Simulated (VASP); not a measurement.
Set up this calculation in VASP 6.6.1, as the native input.

| Property | Result |
| --- | --- |
| Task | relaxation of cell and atoms |
| Functional | r2SCAN |
| Potentials or basis | VASP PAW PBE potentials, release 64 (Cu, O) |
| Cutoff | 600 eV |
| k mesh | 10 × 10 × 10 |
| Occupations | gaussian, width 0.05 eV |
| Spin | no spin polarisation |
| Further INCAR settings | ALGO = Normal; EDIFF = 1e-07; IBRION = 2; EDIFFG = -0.01; NSW = 60; ISIF = 3 |

The structure of CuO lies in POSCAR:

```
CuO
1.0
    2.5525506100      0.0000000000      0.0000000000
    0.0000000000      2.5525506100      0.0000000000
    0.0000000000      0.0000000000      2.5525506100
Cu O
1 1
Direct
    0.0000000000      0.0000000000      0.0000000000
    0.5000000000      0.5000000000      0.5000000000
```

Measurements of this composition are mostly on another form, of space group No. 15.

The input as run:

INCAR

```
SYSTEM = CuO
PREC     = Accurate       ! precision mode
ENCUT    = 600            ! plane-wave cutoff, eV
EDIFF    = 1E-7           ! SCF threshold, eV
ISMEAR   = 0              ! smearing method
SIGMA    = 0.05           ! smearing width, eV
LREAL    = .False.        ! projectors in reciprocal space
LASPH    = .True.         ! aspherical terms in the spheres
NELM     = 80             ! most SCF steps
ALGO     = Normal         ! electronic algorithm
ISIF     = 3              ! what is computed and relaxed
LWAVE    = .False.        ! write WAVECAR
LCHARG   = .False.        ! write CHGCAR
METAGGA  = R2SCAN         ! meta-GGA
LMIXTAU  = .True.       
IBRION   = 2              ! ionic algorithm
NSW      = 60             ! ionic steps
EDIFFG   = -0.01          ! ionic threshold
```

KPOINTS

```
regular mesh
0
Gamma
  10 10 10
  0 0 0
```

Potentials or basis: VASP PAW PBE potentials, release 64 (Cu, O).

The run is started by

```console
$ cat potpaw_PBE.64/Cu/POTCAR potpaw_PBE.64/O/POTCAR > POTCAR
$ mpirun -np 1 vasp_std > vasp.out
```

Results of the run:

- Relaxed volume: 8.79 Å³/atom
- Relaxed cell: a = 2.600 Å, b = 2.600 Å, c = 2.600 Å, α = 90.00°, β = 90.00°, γ = 90.00°
- Space group after relaxing (to 0.05 Å): Pm-3m (No. 221)
- Energy gained by relaxing: 17.3 meV/atom
- Ionic steps: 3
- Pressure after relaxing: 0.0 GPa
- Band gap on the k mesh: none (metal or under the smearing width)

Caveat: the PAW data sets were made with another functional, which shifts forces and pressure a little; an odd number of electrons without spin polarisation forces a metal; a magnetic or distorted state may lie lower; the run has no spin polarisation; semilocal functionals often make such compounds metallic where correlation or magnetic order opens a gap, which also shifts bond lengths.

Run time: 2.1 min on 1 thread of Intel(R) Xeon(R) Platinum 8259CL CPU @ 2.50GHz (Skylake/Cascade Lake) (shared host), peak memory 0.14 GiB.
